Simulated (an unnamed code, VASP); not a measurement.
# TiC in two plane-wave programs, part 3 of 3

Wanted: the spread between two codes on one cell, functional and k mesh. The cell is generated by rule, not measured, and may not be a known phase. The cell is taken from a series of runs on this material, whose earlier steps may have relaxed, scaled, displaced or heated it; both programs get it as it stands.

VASP 6.6.1 and the unnamed code.

So far: The starting structure; the unnamed code: zone-centre phonons, PBE; VASP: zone-centre phonons, PBE.

### 3. VASP: zone-centre phonons, PBE (continued)

Level of this step: PBE; plane waves and PAW (Ti_sv, C); invented cell (VASP).

Numbers of over 12 decimals in the logs are rounded to 6 here.

From OUTCAR (step 3):

```text
ion  position               nearest neighbor table
   1  0.333  0.667  0.250-   3 2.09   3 2.09   3 2.09   4 2.14   4 2.14
   2  0.667  0.333  0.750-   4 2.09   4 2.09   4 2.09   3 2.14   3 2.14
   3  0.667  0.333  0.250-   1 2.09   1 2.09   1 2.09   2 2.14   2 2.14
   4  0.333  0.667  0.750-   2 2.09   2 2.09   2 2.09   1 2.14   1 2.14

  LATTYP: Found a hexagonal cell.
 ALAT       =     3.6148821752
 C/A-ratio  =     1.1859040372

 Subroutine GETGRP returns: Found 24 space group operations
 (whereof 12 operations were pure point group operations)

The static configuration has the point symmetry D_3d.
 The point group associated with its full space group is D_6h.

 Found    189 irreducible k-points:

   k-points           NKPTS =    189   k-points in BZ     NKDIM =    189   number of bands    NBANDS=     22

   dimension x,y,z NGX =    30 NGY =   30 NGZ =   36
   dimension x,y,z NGXF=    60 NGYF=   60 NGZF=   72

   ENCUT  =  600.0 eV  44.10 Ry    6.64 a.u.   7.22  7.22  8.56*2*pi/ulx,y,z

   NELECT =      32.0000    total number of electrons

 k-points in reciprocal lattice and weights: Automatic mesh
   0.00000000  0.00000000  0.00000000       0.000
   0.06666667 -0.00000000  0.00000000       0.002
   0.13333333  0.00000000  0.00000000       0.002
   0.20000000 -0.00000000  0.00000000       0.002
   0.26666667  0.00000000  0.00000000       0.002
   0.33333333 -0.00000000  0.00000000       0.002
   0.40000000 -0.00000000  0.00000000       0.002
   0.46666667 -0.00000000  0.00000000       0.002
   0.06666667  0.06666667  0.00000000       0.002
[...]
0.33333333  0.26666667  0.50000000       0.004
   0.33333333  0.33333333  0.50000000       0.001

 average (electrostatic) potential at core
       1 -73.3949       2 -73.3949       3 -46.3250       4 -46.3250

  Total        0.0133573      0.0133573      0.0467712     -0.0000000      0.0000000      0.0000000
  in kB        0.4411295      0.4411295      1.5446383     -0.0000000      0.0000000      0.0000000
  external PRESSURE =       0.8089658 kB  Pullay stress =       0.0000000 kB

  energy-cutoff  :      600.00
  volume of cell :       48.51
      direct lattice vectors                 reciprocal lattice vectors
     3.614882175 -0.000003111  0.000000000     0.276634327  0.159714586  0.000000000
    -1.807438393  3.130581351  0.000000000     0.000000275  0.319429647  0.000000000
     0.000000000  0.000000000  4.286903366     0.000000000  0.000000000  0.233268612

 POSITION                                       TOTAL-FORCE (eV/Angst)
 -----------------------------------------------------------------------------------
      0.00000      2.08705      1.07173        -0.000000      0.000000      0.000000
      1.80744      1.04353      3.21518         0.000000     -0.000000      0.000000
      1.80744      1.04353      1.07173        -0.000000      0.000000      0.000000
      0.00000      2.08705      3.21518        -0.000000     -0.000000      0.000000
 -----------------------------------------------------------------------------------
    total drift:                               -0.000000     -0.000000     -0.000000

 Eigenvectors and eigenvalues of the dynamical matrix
 ----------------------------------------------------

   1 f  =   17.691324 THz   111.157869 2PiTHz  590.119060 cm-1    73.165406 meV
             X         Y         Z           dx          dy          dz
      0.000002  2.087053  1.071726     0.309153   -0.068766    0.000000
      1.807442  1.043525  3.215178     0.309153   -0.068766   -0.000000
      1.807442  1.043525  1.071726    -0.617132    0.137271   -0.000000
      0.000002  2.087053  3.215178    -0.617132    0.137271    0.000000

   2 f  =   17.691324 THz   111.157869 2PiTHz  590.119060 cm-1    73.165406 meV
             X         Y         Z           dx          dy          dz
      0.000002  2.087053  1.071726     0.068766    0.309153   -0.000000
      1.807442  1.043525  3.215178     0.068766    0.309153    0.000000
      1.807442  1.043525  1.071726    -0.137271   -0.617132    0.000000
      0.000002  2.087053  3.215178    -0.137271   -0.617132   -0.000000

   3 f  =   17.408805 THz   109.382747 2PiTHz  580.695222 cm-1    71.996999 meV
             X         Y         Z           dx          dy          dz
      0.000002  2.087053  1.071726    -0.000000    0.000000   -0.015700
      1.807442  1.043525  3.215178    -0.000000    0.000000    0.015700
      1.807442  1.043525  1.071726     0.000000   -0.000000   -0.706932
      0.000002  2.087053  3.215178     0.000000   -0.000000    0.706932

   4 f  =   16.860678 THz   105.938763 2PiTHz  562.411673 cm-1    69.730129 meV
             X         Y         Z           dx          dy          dz
      0.000002  2.087053  1.071726    -0.142432    0.031683    0.000000
      1.807442  1.043525  3.215178     0.142432   -0.031683   -0.000000
      1.807442  1.043525  1.071726     0.675381   -0.150231    0.000000
      0.000002  2.087053  3.215178    -0.675381    0.150231   -0.000000

   5 f  =   16.860678 THz   105.938763 2PiTHz  562.411673 cm-1    69.730129 meV
             X         Y         Z           dx          dy          dz
      0.000002  2.087053  1.071726    -0.031683   -0.142432   -0.000000
      1.807442  1.043525  3.215178     0.031683    0.142432    0.000000
      1.807442  1.043525  1.071726     0.150231    0.675381   -0.000000
      0.000002  2.087053  3.215178    -0.150231   -0.675381    0.000000

   6 f  =   11.334626 THz    71.217555 2PiTHz  378.082424 cm-1    46.876225 meV
             X         Y         Z           dx          dy          dz
      0.000002  2.087053  1.071726     0.000000   -0.000000   -0.706932
      1.807442  1.043525  3.215178    -0.000000   -0.000000    0.706932
      1.807442  1.043525  1.071726     0.000000   -0.000000    0.015700
      0.000002  2.087053  3.215178     0.000000    0.000000   -0.015700

   7 f  =    9.279486 THz    58.304727 2PiTHz  309.530319 cm-1    38.376851 meV
             X         Y         Z           dx          dy          dz
      0.000002  2.087053  1.071726     0.675378   -0.150244    0.000000
      1.807442  1.043525  3.215178    -0.675378    0.150244    0.000000
      1.807442  1.043525  1.071726     0.142432   -0.031685   -0.000000
      0.000002  2.087053  3.215178    -0.142432    0.031685   -0.000000

   8 f  =    9.279486 THz    58.304727 2PiTHz  309.530319 cm-1    38.376851 meV
             X         Y         Z           dx          dy          dz
      0.000002  2.087053  1.071726     0.150244    0.675378   -0.000000
      1.807442  1.043525  3.215178    -0.150244   -0.675378    0.000000
      1.807442  1.043525  1.071726     0.031685    0.142432   -0.000000
      0.000002  2.087053  3.215178    -0.031685   -0.142432   -0.000000

   9 f  =    8.938875 THz    56.164609 2PiTHz  298.168781 cm-1    36.968201 meV
             X         Y         Z           dx          dy          dz
      0.000002  2.087053  1.071726     0.000000   -0.000000   -0.321168
      1.807442  1.043525  3.215178    -0.000000   -0.000000   -0.321168
      1.807442  1.043525  1.071726     0.000000   -0.000000    0.629961
      0.000002  2.087053  3.215178    -0.000000    0.000000    0.629961

  10 f/i=    0.001358 THz     0.008533 2PiTHz    0.045301 cm-1     0.005617 meV
             X         Y         Z           dx          dy          dz
      0.000002  2.087053  1.071726    -0.560521    0.292424    0.000000
      1.807442  1.043525  3.215178    -0.560521    0.292424    0.000000
      1.807442  1.043525  1.071726    -0.280794    0.146490    0.000000
      0.000002  2.087053  3.215178    -0.280794    0.146490    0.000000

  11 f/i=    0.001358 THz     0.008533 2PiTHz    0.045301 cm-1     0.005617 meV
             X         Y         Z           dx          dy          dz
      0.000002  2.087053  1.071726     0.292424    0.560521   -0.000000
      1.807442  1.043525  3.215178     0.292424    0.560521   -0.000000
      1.807442  1.043525  1.071726     0.146490    0.280794   -0.000000
      0.000002  2.087053  3.215178     0.146490    0.280794   -0.000000

  12 f/i=    0.063840 THz     0.401120 2PiTHz    2.129479 cm-1     0.264022 meV
             X         Y         Z           dx          dy          dz
      0.000002  2.087053  1.071726    -0.000000   -0.000000   -0.629961
      1.807442  1.043525  3.215178    -0.000000   -0.000000   -0.629961
      1.807442  1.043525  1.071726    -0.000000   -0.000000   -0.321168
      0.000002  2.087053  3.215178    -0.000000   -0.000000   -0.321168

 ELASTIC MODULI CONTR FROM IONIC RELAXATION (kBar)
 Direction    XX          YY          ZZ          XY          YZ          ZX
 --------------------------------------------------------------------------------
 XX        -557.1661    557.1661     -0.0000      0.0000     -0.0000     -0.0000
 YY         557.1661   -557.1661      0.0000      0.0000      0.0000      0.0000
 ZZ          -0.0000      0.0000     -0.0000      0.0000      0.0000     -0.0000
 XY           0.0000      0.0000      0.0000   -557.1661      0.0000     -0.0000
 YZ          -0.0000      0.0000      0.0000      0.0000     -0.0000      0.0000
 ZX          -0.0000      0.0000     -0.0000     -0.0000      0.0000     -0.0000
 --------------------------------------------------------------------------------
```

### 4. Comparison

Known differences besides the potentials themselves: VASP's run holds the zone centre alone; the cutoff is 420 eV in the unnamed code and 600 eV in VASP. Total energies have different zeros and are not compared.

Compared:

```csv
quantity,unnamed code,VASP,difference
optical mode 1 (cm⁻¹),291.7,298.2,-2.17 %
optical mode 2 to 3 (cm⁻¹),309.9,309.5,+0.13 %
optical mode 4 (cm⁻¹),377.7,378.1,-0.09 %
optical mode 5 to 6 (cm⁻¹),561.1,562.4,-0.23 %
optical mode 7 (cm⁻¹),579.8,580.7,-0.15 %
optical mode 8 to 9 (cm⁻¹),589.6,590.1,-0.09 %
```

Modes are paired by rising frequency, not by their patterns, so a pair may set unlike modes beside each other; they are those without the splitting of longitudinal modes.

### 5. What came out

```
r.m.s. difference of the optical zone-centre modes, each program's sorted by frequency (zone-centre phonons, PBE) : 2.3 cm⁻¹
difference in optical mode 1 (zone-centre phonons, PBE)                                                           : -2.2 %
```

In words: The r.m.s. difference of the optical zone-centre modes, each program's sorted by frequency is 2.3 cm⁻¹ (zone-centre phonons, PBE). Among the rows given in per cent, the largest difference of the zone-centre phonons, PBE pair is in optical mode 1, -2.2 %. Such differences can come from data sets, numerical settings and the points named under the comparisons, not from the functional's error against experiment.

Wall times of the underlying runs (DFPT phonons, PBE, TiC, 4 atoms, k-mesh 15×15×12), on shared hosts:

| program | cutoff | q-mesh | hardware | wall time |
| --- | --- | --- | --- | --- |
| VASP | 600 eV | – | 2 MPI ranks of Intel Xeon Platinum 8488C (Sapphire Rapids) | not given |
| unnamed code | 420 eV | 3×3×4 | 4 threads of Intel Xeon 6975P-C (Granite Rapids) | 16 min |

[Lines on the potential files, build, host, timing and source positions are cut from VASP's logs without a mark.]

[Logs are printed without paths, hosts, clocks, repeated set-up lines and the standing remarks that a program may print on its own settings, such as how far it seeks lower states.]

[Hosts, paths, dates, database ids (printed as entryN), source tags and the programs' standing remarks are cut or masked in the printed files.]

[VASP runs that did not converge can be left out without a line of their own.]
